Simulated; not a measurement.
Cu Kα1 powder pattern (kinematic, no thermal factors).
```
2θ (°)  relative intensity
 18.51                  12
 24.76                   2
 27.03                   6
 30.45                 100
 31.10                   2
 34.15                  25
 37.53                   8
 45.02                   4
 46.85                   3
 49.07                  19
 51.64                  26
 52.88                   2
 56.91                   1
 56.91                   3
 58.85                  30
 59.24                   1
 63.37                   8
 63.37                   8
 68.78                   2
 68.78                   3
 71.92                   5
 78.40                   2
 80.08                   6
 82.08                   4
 84.07                   4
 84.07                   7
 85.06                   2
```

The pattern is computed from a structure relaxed with the program, DFT PBE, scalar-relativistic, plane waves, PAW. No spin polarisation. Its elements are Ge, O, Sn.

Question: Give the structure.

Answer: SnGe2O3.
Space group P4/nmm:1 (No. 129). a = 3.710 Å, b = 3.710 Å, c = 14.368 Å, α = 90.00°, β = 90.00°, γ = 90.00°
```
atom  site  symmetry       x       y       z
  Sn    2c       4mm  0.5000  0.0000  0.4031
  Ge    2c       4mm  0.5000  0.0000  0.7522
  Ge    2c       4mm  0.5000  0.0000  0.0705
   O    4f      2mm. 0.0000  0.0000  0.6814
   O    2a      -4m2  0.0000  0.0000  0.0000
```

A pattern alone doesn't exclude other cells with like lines; this is the one computed.

The structure comes from a generated guess; another structure or a mixture of phases may lie lower. No dispersion correction is applied, so the spacing between layers, chains or molecules is poorly fixed.

Wall times with 12 atoms in the input, where recorded: PBE single point, 2 min; PBE cell relaxation, 3.6 min. They ran on one thread of Intel Xeon Platinum 8259CL (Skylake/Cascade Lake). Launch command: `dft run input.yaml --threads 1 --pin off --max-ram 2560MiB --backend cpu --events-out ev --progress --plain --runs-dir out`. The times give a sense of scale, and aren't a controlled comparison. The hosts were shared, so the times are rough. The program was a development build.
